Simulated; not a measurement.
# Relaxation of LaAg, part 2 of 2

Aim: in LaAg, a known structure type filled with other elements, at an estimated volume, relax cell and atoms, then read levels, charges and fields where it ends.

DFT, r2SCAN, no spin polarisation, plane waves, PAW. Relaxing cell and atoms. Earlier steps stand in the parts before.

## Step 3: The log goes on

The log, continued:

```text
iter 1 solved again at ethr=8.19e-7 eV; its pass at ethr=3.10e-3 eV (dr2=2.46e-4 eV) is discarded
SCF iter   1: F=-13869.168312 eV  HF=-13869.166717 eV  |F-HF|=1.59e-3  |Δ(HF+E_count)|=         —  Δρ=4.64e-4  dr2=1.80e-4  dr2_τ=1.87e-3  ethr=8.19e-7  ⟨swp⟩=2.1  Hψ=9003  notcnv=0
preconditioner: auto → Kerker (q_TF=auto, 2.462 Å⁻¹)  [metal: Δε(μ)=0.093 eV  Ē_g=9.421 eV  σ=0.100 eV  W_gap=0.23  n_scr=18 (ndim 8)  ℏωp=22.3 eV  f_vac=0.000  D(μ)=1.90/eV (n_scr^D=18)]
SCF iter   2: F=-13869.168441 eV  HF=-13869.168461 eV  |F-HF|=2.01e-5  |Δ(HF+E_count)|=   1.74e-3  Δρ=2.54e-4  dr2=5.51e-5  dr2_τ=1.52e-6  ethr=6.00e-7  ⟨swp⟩=2.0  Hψ=2418  notcnv=0
SCF iter   3: F=-13869.168452 eV  HF=-13869.168457 eV  |F-HF|=5.25e-6  |Δ(HF+E_count)|=   4.27e-6  Δρ=1.17e-4  dr2=1.57e-5  dr2_τ=7.78e-7  ethr=1.84e-7  ⟨swp⟩=2.0  Hψ=1598  notcnv=0
SCF iter   4: F=-13869.168448 eV  HF=-13869.168449 eV  |F-HF|=4.85e-7  |Δ(HF+E_count)|=   8.22e-6  Δρ=3.76e-5  dr2=1.31e-6  dr2_τ=2.94e-8  ethr=5.23e-8  ⟨swp⟩=2.7  Hψ=1854  notcnv=0
SCF iter   5: F=-13869.168449 eV  HF=-13869.168449 eV  |F-HF|=2.12e-7  |Δ(HF+E_count)|=   6.75e-8  Δρ=2.78e-5  dr2=4.81e-7  dr2_τ=2.27e-8  ethr=4.38e-9  ⟨swp⟩=2.0  Hψ=1614  notcnv=0
SCF iter   6: F=-13869.168449 eV  HF=-13869.168449 eV  |F-HF|=3.11e-8  |Δ(HF+E_count)|=   3.44e-8  Δρ=1.36e-5  dr2=1.28e-7  dr2_τ=1.56e-9  ethr=1.60e-9  ⟨swp⟩=2.0  Hψ=1533  notcnv=0
SCF iter   7: F=-13869.168449 eV  HF=-13869.168449 eV  |F-HF|=5.58e-9  |Δ(HF+E_count)|=   1.85e-9  Δρ=4.88e-6  dr2=2.15e-8  dr2_τ=2.93e-10  ethr=7.41e-11  ⟨swp⟩=7.6  Hψ=9037  notcnv=0
SCF 4 converged in 7 iterations: F = -13869.168449 eV  dr2 = 2.15e-8
relax step   4: F+E_penalty+E_count = -13869.16844869 eV  Δ(F+E_penalty+E_count) = -1.140e-4 eV  max|allowed force component| = 2.654e-4 eV/Å  Δτ_max = 0.0032 Å  P = -0.038 GPa  Ω = 55.576 Å³  energy of the carried Pulay correction = +5.788e-6 eV  (7 SCF iters, dr2 threshold 2.22e-8 eV, accepted)
Initial wavefunctions: pseudopotential atomic-orbital guess (no wavefunctions were taken with the density)
iter 1 solved again at ethr=6.85e-9 eV; its pass at ethr=3.10e-3 eV (dr2=2.05e-6 eV) is discarded
SCF iter   1: F=-13869.168503 eV  HF=-13869.168413 eV  |F-HF|=9.05e-5  |Δ(HF+E_count)|=         —  Δρ=1.19e-4  dr2=3.44e-7  dr2_τ=1.99e-6  ethr=6.85e-9  ⟨swp⟩=4.5  Hψ=9573  notcnv=0
preconditioner: auto → Kerker (q_TF=auto, 2.462 Å⁻¹)  [metal: Δε(μ)=0.093 eV  Ē_g=9.420 eV  σ=0.100 eV  W_gap=0.22  n_scr=18 (ndim 8)  ℏωp=22.3 eV  f_vac=0.000  D(μ)=1.90/eV (n_scr^D=18)]
SCF iter   2: F=-13869.168504 eV  HF=-13869.168478 eV  |F-HF|=2.60e-5  |Δ(HF+E_count)|=   6.51e-5  Δρ=6.07e-5  dr2=9.47e-8  dr2_τ=8.12e-7  ethr=1.15e-9  ⟨swp⟩=2.0  Hψ=1931  notcnv=0
SCF iter   3: F=-13869.168504 eV  HF=-13869.168504 eV  |F-HF|=4.50e-9  |Δ(HF+E_count)|=   2.60e-5  Δρ=2.27e-6  dr2=2.57e-9  dr2_τ=3.66e-10  ethr=3.16e-10  ⟨swp⟩=2.0  Hψ=1963  notcnv=0
SCF iter   4: F=-13869.168504 eV  HF=-13869.168504 eV  |F-HF|=7.28e-11  |Δ(HF+E_count)|=   5.35e-9  Δρ=9.50e-7  dr2=6.37e-10  dr2_τ=4.43e-11  ethr=8.56e-12  ⟨swp⟩=2.0  Hψ=2110  notcnv=0
SCF iter   5: F=-13869.168504 eV  HF=-13869.168504 eV  |F-HF|=1.13e-10  |Δ(HF+E_count)|=  1.35e-10  Δρ=3.72e-7  dr2=8.58e-11  dr2_τ=1.00e-11  ethr=2.12e-12  ⟨swp⟩=3.0  Hψ=2259  notcnv=0
SCF iter   6: F=-13869.168504 eV  HF=-13869.168504 eV  |F-HF|=1.82e-11  |Δ(HF+E_count)|=  1.42e-10  Δρ=1.36e-7  dr2=1.01e-11  dr2_τ=8.76e-13  ethr=1.00e-12  ⟨swp⟩=6.0  Hψ=6212  notcnv=0
SCF 5 converged in 6 iterations: F = -13869.168504 eV  dr2 = 1.01e-11
relax step   5: F+E_penalty+E_count = -13869.16850384 eV  Δ(F+E_penalty+E_count) = -5.515e-5 eV  max|allowed force component| = 3.220e-4 eV/Å  Δτ_max = 0.0000 Å  P = -0.038 GPa  Ω = 55.576 Å³  stress off target by 4.45e-2 GPa  SCF on the basis re-selected at this cell (its energy is not comparable with the rows above)  (6 SCF iters)
basis re-selected at this cell: Δ(F+E_penalty+E_count) = -5.515e-5 eV, ΔP = +0.000 GPa vs the last step (what re-selecting the basis moved, of the pressure what is left beyond the Pulay correction that the steps carried, after the strain that the cell walked since its last selection, with what the two solves' SCF thresholds leave and, on support functions, any second-order correction that the steps lacked; it is no measure of the basis error at this ecutwfc). This SCF's stress stands 4.45e-2 GPa from its target on what of the cell is left free (relax.cell.stress_tol is 5.00e-2 GPa) and its largest allowed force component is 3.22e-4 eV/Å (relax.f_tol is 1.00e-2 eV/Å): within both
SCF converged after 6 iterations
Free energy (F): -13869.168504 eV
Harris-Foulkes:  -13869.168504 eV  (|F-HF|=1.82e-11)
Internal energy: -13869.106001 eV  (E = F + TS)
E sigma→0 (E₀):  -13869.137252 eV
Entropy (-TS):   -0.062503 eV (-31.251 meV/atom)
Fermi energy:    12.895994 eV
--- Per-component energies (eV) ---
  E_band       = -380.576685
  E_kinetic    = 718.647880
  E_local      = -3370.063196  (includes V_loc(G=0)·N_el)
  E_nonlocal   = 172.924190
  E_hartree    = 1491.008127
  E_xc         = -310.381105
  E_vxc        = -424.017448  (∫ρ·V_xc dr)
  E_paw        = -9358.328576  (= ΣΔE_a)
  E_vpaw       = -487.917008  (= ΣTr[D̂ρ^β])
  E_aug_tail   = 0.000070  (compensation charges beyond the density's cutoff)
  E_vtau       = 27.832623  (kinetic-family band-sum trace: ∫τ·v_τ [+ j·A + Jᵃ·Aᵃ] dr)
  E_ewald      = -3212.472593
  E_core_change = -0.440798  (= ΣΔE_core)
  E_smearing   = -0.062503  (= −TS)
  E_closure    = 0.000000  (closes the sum)
  Σ components = -13869.168504   (vs F -13869.168504, Δ=0.00e0)
--- Forces (eV/Å), atoms counted from 1 ---
  atom   1  Ag    -0.00009466     0.00032128    -0.00010120
  atom   2  La     0.00009561    -0.00032266     0.00010195
  max |Σ_I F_I| component: 1.38e-6 eV/Å
--- Stress (GPa, compression-positive) ---
       -0.040427       0.000927       0.000009
        0.000927      -0.027733       0.000080
        0.000009       0.000080      -0.044546
  P = ⅓ Tr σ = -0.0376 GPa (-0.376 kbar)
--- Band table (eV; the first three rows and the last of 63) ---
  k-point 0: bands = ["-82.1106", "-44.6977", "-44.6887", "-44.6886", "-21.4899", "-4.5634", "-4.4405", "-4.4402", "7.4056", "7.4338", "7.6513", "7.9983", "7.9985", "8.0453", "13.1091", "13.2595", "14.5613", "14.6638", "14.6663"]
  k-point 1: bands = ["-82.1106", "-44.6977", "-44.6897", "-44.6886", "-21.4685", "-4.7099", "-4.5389", "-4.4194", "7.4905", "7.6389", "7.9028", "7.9720", "8.0532", "8.3562", "13.1528", "13.4001", "14.2572", "14.5653", "14.6431"]
  k-point 2: bands = ["-82.1105", "-44.6975", "-44.6912", "-44.6885", "-21.4334", "-5.1100", "-4.5014", "-4.3855", "7.6028", "7.9085", "7.9652", "7.9803", "8.0330", "9.8860", "11.9268", "13.1440", "14.1700", "14.5061", "14.6197"]
  k-point 62: bands = ["-82.1105", "-44.6975", "-44.6911", "-44.6895", "-21.4133", "-5.0662", "-4.6269", "-4.4734", "7.6745", "7.7552", "7.8820", "7.9362", "8.0635", "10.1170", "12.1770", "13.5681", "13.8221", "14.6011", "14.6443"]
--- Relaxed structure (4 steps of the walk, 4 accepted, 1 SCFs on fresh bases) ---
  F+E_penalty+E_count = -13869.16850384 eV   max|allowed force component| = 3.220e-4 eV/Å   (the final SCF, on the basis selected at the relaxed cell)
  cell:  # Å, volume = 55.5764 Å³
    - [3.7858411835285213, -0.0005626129653370487, -9.49320161625761e-7]
    - [0.0004044494821954096, 3.8771722221193503, 0.00022034624193230726]
    - [-5.311587589713678e-7, -0.00022984239560357167, 3.7862836384038934]
  atoms:
    - { symbol: Ag, position: [0.9964469884238014, 0.00010005125349406951, 0.9944208849134852] }
    - { symbol: La, position: [0.4964350115761988, 0.500138948746506, 0.4944081150865147] }
--- Löwdin populations: 2 sites ---
  site symbol       q [e]
     0     Ag     18.6716
     1     La     11.1819
  spilling = 0.004883 (of n_electrons = 30.000000)
--- Bader charges: 2 sites ---
  site symbol  charge [e]  shift [e]
     0     Ag     -1.3164     0.0000
     1     La      1.3164     0.0000
  estimated error of the sums over rays = 2.2e-4 e
```

Wall time 62 s (2 threads of Arm Neoverse V2, shared host); peak memory 0.52 GiB.

Relaxation path:

```tsv
step	energy from step 1 (eV/cell)	largest force component (eV/Å)	pressure (GPa)	volume (Å³)
1	0.0000	0.0952	-0.05	55.60
2	-0.0068	0.0073	0.03	55.50
3	-0.0091	0.0106	0.00	55.54
4	-0.0092	0.0003	-0.04	55.58
5	-0.0092	0.0003	-0.04	55.58
```

Step 1 is the start. Step 5 repeats the geometry before on a plane-wave basis chosen anew for that cell, so the energy can jump there without any move; the table keeps such jumps.

| input's cell | before | after | change |
| --- | --- | --- | --- |
| a (Å) | 3.755 | 3.786 | +0.8 % |
| b (Å) | 3.815 | 3.877 | +1.6 % |
| c (Å) | 3.882 | 3.786 | -2.5 % |
| α (°) | 90.57 | 90.00 | -0.57° |
| γ (°) | 91.21 | 90.00 | -1.21° |
| volume (Å³/atom) | 27.80 | 27.79 | -0.0 % |

The largest move, 0.02 Å, apart from the change of the cell, is shared by several atoms, Ag1 among them.

## Step 4: Density of states

States per cell by energy window, from dos.tsv and pdos.tsv (tetrahedra; eV from the Fermi level):

```tsv
from	to	total	Ag s	Ag d	La s	La d
-4.5	-4.0	0.13	0.04	0.03	0.04	0.01
-4.0	-3.5	0.19	0.07	0.02	0.06	0.02
-3.5	-3.0	0.33	0.14	0.02	0.08	0.07
-3.0	-2.5	1.13	0.43	0.11	0.11	0.42
-2.5	-2.0	0.19	0.05	0.01	0.01	0.11
-2.0	-1.5	0.01	0.00	0.00	0.00	0.00
-1.5	-1.0	0.15	0.01	0.00	0.01	0.11
-1.0	-0.5	0.78	0.04	0.03	0.14	0.48
-0.5	0.0	1.11	0.03	0.05	0.17	0.69
0.0	0.5	1.05	0.01	0.04	0.03	0.81
0.5	1.0	0.95	0.02	0.03	0.00	0.67
```

The bands computed are complete only to about 1.6 eV above the Fermi level.

## Step 5: Atomic charges

By element, from the tables in the log (a charge is positive for electrons lost): Löwdin charges also hold the electrons that the projection spills.

```tsv
element	atoms	Bader charge (e)	Bader volume (Å³)	Löwdin charge (e)
Ag	1	-1.32	30.6	+0.33
La	1	+1.32	25.0	-0.18
```

Löwdin charges rest on a small set of atomic orbitals that misses 0.5 % of the electrons, so they need not add up to the cell's charge and can differ from Bader's even in sign.

## Step 6: Maps of the fields

Maps in the plane spanned by a and c at height 0.500 along b (axes of the input's cell), one cell: a runs left to right (11 points from zero), c bottom to top (11 points), 90° apart. Near the nuclei they are pseudo-fields.

Valence density. Values in e/Å³, 11 rows by 11 columns:
```
0.10 0.10 0.09 0.09 0.09 0.09 0.09 0.09 0.09 0.09 0.10
0.09 0.09 0.10 0.14 0.22 0.29 0.29 0.21 0.13 0.10 0.09
0.08 0.09 0.14 0.34 0.74 1.08 1.06 0.71 0.32 0.13 0.09
0.07 0.09 0.23 0.78 1.51 1.67 1.67 1.47 0.71 0.21 0.09
0.06 0.10 0.33 1.16 1.66 1.38 1.39 1.67 1.08 0.30 0.09
0.06 0.10 0.34 1.18 1.66 1.36 1.37 1.67 1.10 0.30 0.09
0.07 0.09 0.25 0.83 1.56 1.65 1.66 1.53 0.77 0.23 0.09
0.08 0.09 0.15 0.38 0.84 1.20 1.19 0.80 0.35 0.14 0.09
0.09 0.09 0.10 0.15 0.25 0.35 0.35 0.24 0.15 0.10 0.09
0.10 0.10 0.09 0.09 0.09 0.10 0.10 0.09 0.09 0.09 0.10
0.10 0.10 0.09 0.08 0.07 0.06 0.06 0.07 0.08 0.09 0.10
```

ELF. Values, 11 rows by 11 columns:
```
0.39 0.37 0.28 0.14 0.07 0.05 0.05 0.07 0.15 0.29 0.37
0.35 0.28 0.15 0.14 0.26 0.40 0.39 0.25 0.13 0.16 0.29
0.22 0.14 0.14 0.47 0.77 0.83 0.83 0.76 0.43 0.13 0.15
0.09 0.07 0.29 0.78 0.83 0.69 0.71 0.84 0.76 0.25 0.07
0.04 0.06 0.46 0.83 0.66 0.05 0.07 0.70 0.83 0.41 0.06
0.04 0.06 0.47 0.83 0.64 0.03 0.04 0.68 0.83 0.42 0.05
0.08 0.07 0.32 0.80 0.82 0.63 0.65 0.83 0.78 0.28 0.07
0.20 0.13 0.15 0.53 0.80 0.84 0.84 0.79 0.49 0.14 0.13
0.34 0.27 0.14 0.15 0.33 0.49 0.48 0.31 0.14 0.15 0.28
0.39 0.36 0.27 0.13 0.07 0.06 0.06 0.07 0.14 0.28 0.37
0.40 0.39 0.34 0.20 0.08 0.04 0.04 0.09 0.22 0.35 0.39
```

Atoms within 0.2 Å of the plane, in fractions of a and c: La at (0.50, 0.49).

Scans along the contacts give these minima of the density:

```tsv
contact	length (Å)	minimum at (fraction)	density (e/Å³)	ELF
Ag1–La2	3.305	0.50	0.144	0.16
Ag1–Ag1	3.786	0.50	0.106	0.38
La2–La2	3.786	0.50	0.060	0.04
```

## Step 7: Outcome

What follows sums up all 2 parts.

| quantity | value |
| --- | --- |
| moves | 3 |
| energy gained | 4.6 meV/atom |
| largest move | 0.02 Å (Ag1) |
| space group (0.01 Å), before / after | P1 / P4/mmm |
| cell | a = 3.786 Å, b = 3.877 Å, c = 3.786 Å, α = 90.00°, β = 90.00°, γ = 90.00° |
| volume | 27.79 Å³/atom (-0.0 %) |
| pressure at the end | -0.04 GPa |
| formation energy (elements from separate runs) | -0.26 eV/atom |
| character | metal |
| density of states, mean within 0.25 eV of the Fermi level | 1.8 per eV per cell |
| Bader charges | Ag -1.32, La +1.32 e |

In words: The volume kept its value, and the largest move of an atom is 0.02 Å apart from the change of the cell; the energy fell by 4.6 meV per atom. Within 0.01 Å the space group went from P1 to P4/mmm. It is a metal; within 0.25 eV of the Fermi level the density of states averages 1.8 per eV per cell, mostly La d (73 %). Set against separate runs on the elements (Ag fcc, La dhcp), it forms at -0.26 eV per atom, a bound cell by that test. La loses most charge (+1.32 e on average) and Ag gains most (-1.32 e).

Keep in mind: the k mesh is coarse for a cell without a gap.
